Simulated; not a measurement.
Level of theory: DFT PBE, scalar-relativistic, plane waves, PAW. All cells share a 420 eV cutoff and Γ-centred k meshes spaced at most about 0.3 Å⁻¹ (about 0.25 or finer for metals, 2π included). No spin polarisation.

All energies are static (0 K, no zero-point motion).

Question: Which of these relaxed structures of BaZr2O3 is the lowest in energy?
A.

```
CELL_PARAMETERS angstrom
3.38589 0.00000 0.00000
-1.69294 2.93226 0.00000
0.00000 0.00000 8.70477
ATOMIC_POSITIONS crystal
Ba 0.00000 0.00000 0.00000
Zr 0.33333 0.66667 0.35977
Zr 0.66667 0.33333 0.64023
O 0.00000 0.00000 0.50000
O 0.66667 0.33333 0.22676
O 0.33333 0.66667 0.77324
```

B.

```
CELL_PARAMETERS angstrom
2.16576 -6.46275 0.00000
2.16576 6.46275 0.00000
0.00000 0.00000 3.70879
ATOMIC_POSITIONS crystal
Ba 0.00000 0.00000 0.50000
Zr 0.66468 0.33532 0.00000
Zr 0.33532 0.66468 0.00000
O 0.16698 0.83302 0.00000
O 0.83302 0.16698 0.00000
O 0.50000 0.50000 0.00000
```

Answer: B. The other, A, lies 102 meV/atom higher. Forms: B Cmmm; A P-3m1. Counting O atoms around Ba and Zr (those within 1.25 times the shortest such distance or 1.15 times the sum of covalent radii): B has Ba 8, Zr 4; A has Ba 6, Zr 6. Both come from invented guesses. The lowest form computed isn't among them: it has space group Cmcm (No. 63), 17.9 Å³/atom and lies 25 meV/atom below the best shown.

Cells relaxed within their symmetry can be saddle points. Some structure types and database cells were kept out of the candidates from the start, so a known form may be missing.
